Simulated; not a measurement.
Method: DFT PBE, scalar-relativistic, plane waves, PAW. All cells share a 420 eV cutoff and Γ-centred k meshes spaced at most about 0.3 Å⁻¹ (about 0.25 or finer for metals, 2π included). No spin polarisation.

Each guess is relaxed in cell and atoms at zero pressure, on a coarse mesh first where it starts far from rest and then on a converged one. The steps can't lower the symmetry of the start, but it can rise. Energies are static (0 K, no zero-point motion).

Two unrelaxed guesses for Sc3AlP:

A.

```cif
data_structure
_symmetry_space_group_name_H-M 'Pm-3m'
_symmetry_Int_Tables_number 221
_cell_length_a 4.4124
_cell_length_b 4.4124
_cell_length_c 4.4124
_cell_angle_alpha 90.000
_cell_angle_beta 90.000
_cell_angle_gamma 90.000
_cell_volume 85.91
loop_
_atom_site_label
_atom_site_type_symbol
_atom_site_symmetry_multiplicity
_atom_site_Wyckoff_symbol
_atom_site_fract_x
_atom_site_fract_y
_atom_site_fract_z
_atom_site_occupancy
Sc1 Sc 3 c 0.50000 0.50000 0.00000 1
Al1 Al 1 b 0.50000 0.50000 0.50000 1
P1 P 1 a 0.00000 0.00000 0.00000 1
```

B.

```cif
data_structure
_symmetry_space_group_name_H-M 'P-6m2'
_symmetry_Int_Tables_number 187
_cell_length_a 4.2992
_cell_length_b 4.2992
_cell_length_c 5.1599
_cell_angle_alpha 90.000
_cell_angle_beta 90.000
_cell_angle_gamma 120.000
_cell_volume 82.59
loop_
_atom_site_label
_atom_site_type_symbol
_atom_site_symmetry_multiplicity
_atom_site_Wyckoff_symbol
_atom_site_fract_x
_atom_site_fract_y
_atom_site_fract_z
_atom_site_occupancy
Sc1 Sc 2 h 0.33333 0.66667 0.24892 1
Sc2 Sc 1 e 0.66667 0.33333 0.00000 1
Al1 Al 1 a 0.00000 0.00000 0.00000 1
P1 P 1 f 0.66667 0.33333 0.50000 1
```

Task: Which guess leads to the lower structure, and by how much?

Result: B ends lower, by 0.61 eV/atom. A: Pm-3m at 17.2 Å³/atom → Pm-3m (antiperovskite type) at 25.1 Å³/atom; B: P-6m2 at 16.5 Å³/atom → P-6m2 at 21.9 Å³/atom. Counting Al or Sc atoms around P (for each partner element, those within 1.25 times its shortest distance or 1.15 times the sum of covalent radii, where it is the nearest in units of that sum or under 1.3; the shortest distance is added where it is long for a bond), the end of A has P 12 from 3.5 Å and the end of B has P 8. End of A. Conventional cell: a = 5.008 Å. Around Sc lie 2 Al at 2.50 Å, 4 P at 3.54 Å and 8 Sc at 3.54 Å; around Al lie 6 Sc at 2.50 Å; around P lie 12 Sc at 3.54 Å. End of B. Conventional cell: a = 4.524 Å, c = 6.164 Å. Around Sc on a site of symmetry 3m lie 1 Sc at 2.87 Å, 3 P at 2.98 Å, 3 Al at 3.09 Å, 3 Sc at 3.09 Å and 1 Sc at 3.30 Å; Al has 3 Sc at 2.61 Å and 6 Sc at 3.09 Å; P is surrounded by 8 Sc at 2.98–3.08 Å; 1 more site not described.

Ends held by symmetry can be saddle points. Neither end is the lowest form computed: that has the antiperovskite type, space group Pm-3m (No. 221) and lies 274 meV/atom below the better end. Some structure types and database cells were kept out of the candidates from the start, so a known form may be missing.
